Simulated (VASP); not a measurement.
# Results of a VASP single-point calculation on SnGe (zincblende)

POSCAR

```
Sn Ge
 1.0000000000000000
     0.0000000000000000    3.0655891980195684    3.0655891980195684
     3.0655891980195684    0.0000000000000000    3.0655891980195684
     3.0655891980195684    3.0655891980195684    0.0000000000000000
 Sn  Ge
   1   1
Cartesian
  0.0000000000000000 -0.0000000000000000 -0.0000000000000000
  1.5327945990097842  1.5327945990097842  1.5327945990097842
```

```yaml
gap_between_bands_v_and_c: "-0.19 eV (bands overlap: a metal)"
least_direct_gap: 0.00 eV
```

Band v is the last that the valence electrons fill when counted band by band, and c is the next. Levels in eV from the top of v:

```
point    v−1      v      c    c+1
    Γ   0.00   0.00   0.00   0.00
    X  -2.77  -2.77   0.46   0.46
    W  -3.43  -3.42   3.39   3.46
    K  -2.44  -2.43   0.96   0.98
    L  -1.24  -1.24  -0.19  -0.19
```

Which of these levels of theory gave these results?
A. PBE0
B. PBE
C. PBEsol
D. PBE with spin–orbit coupling
E. LDA
F. r²SCAN
G. HSE06

D.

The INCAR was:

```
LCHARG = .FALSE.
NELM = 120
LWAVE = .FALSE.
LREAL = .FALSE.
IBRION = -1
LASPH = .TRUE.
GGA = PE
ISIF = 2
ISMEAR = -1
PREC = Accurate
LSORBIT = .TRUE.
NSW = 0
NBANDS = 39
GGA_COMPAT = .FALSE.
ENCUT = 520
SIGMA = 0.02
MAGMOM = 0.0 0.0 0.0 0.0 0.0 0.0
EDIFF = 1E-7
```

The VASP run behind this (2 atoms in its input) took 87 s (wall time) on one MPI rank of Intel Xeon 6975P-C. Launch command: `mpirun -np 1 vasp_ncl`. The host was shared with other jobs.
